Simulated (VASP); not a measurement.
Runs of VASP 6.6.1 on BeI2. Symmetry: P4/mmm, No. 123, tetragonal system. Conventional cell: a = 3.630 Å, b = 3.630 Å, c = 8.469 Å, α = 90.00°, β = 90.00°, γ = 90.00°. Be (site symmetry 4/mmm) has 4 I at 2.57 Å as nearest neighbours. I (site symmetry 4/mmm) is surrounded by 4 Be at 2.57 Å. I (site symmetry 4/mmm) is surrounded by 4 I at 3.63 Å. The cell was built by a generator and needn't be a form met in nature.

```csv
task,level,cell,cutoff (eV),smearing,gap on the mesh (eV),pressure (GPa),relaxed volume (Å³/atom)
relaxation of cell and atoms,PBEsol,relaxed,600,gaussian 0.05 eV,none,0.0,34.18
single point,PBE,as given,520,fermi-dirac 0.05 eV,none,0.0,-
core levels,PBE+TS,"atoms moved at random, drawn with an rms of 0.15 Å",520,gaussian 0.05 eV,none,-0.7,-
relaxation of cell and atoms,PBE,relaxed,600,gaussian 0.05 eV,none,0.0,(a)
```

Alike in all rows: potentials or basis VASP PAW PBE potentials, release 64 (Be, I); no spin polarisation; k mesh 7 × 7 × 3.

Estimate the missing entries.

(a) 36.59.

Caveats: this functional lacks dispersion, which binds the layers, so the pressure and a relaxed spacing across them are unreliable (some runs); the PAW data sets were made with another functional, which shifts forces and pressure a little (some runs); atom-pairwise D2, TS and ULG terms overbind metals (some runs); pairwise dispersion overbinds metals, which lowers pressure and volume (some runs).

A k mesh can miss the band edges, and the runs leave out spin-orbit coupling on I.

A gap of «none» marks a metal or a gap under the smearing width.

Cost: 4 timed runs behind this (inputs of 3 atoms) took 36 s to 4.6 min of wall time each, on one MPI rank of Intel Xeon Platinum 8375C (Ice Lake). Among them: PBE single point, 36 s; PBE cell relaxation, 2.3 min; PBEsol cell relaxation, 4.6 min. Launch command: `mpirun -np 1 vasp_std > vasp.out`. The times give a sense of scale, and aren't a controlled comparison. The hosts were shared, so the times are rough.
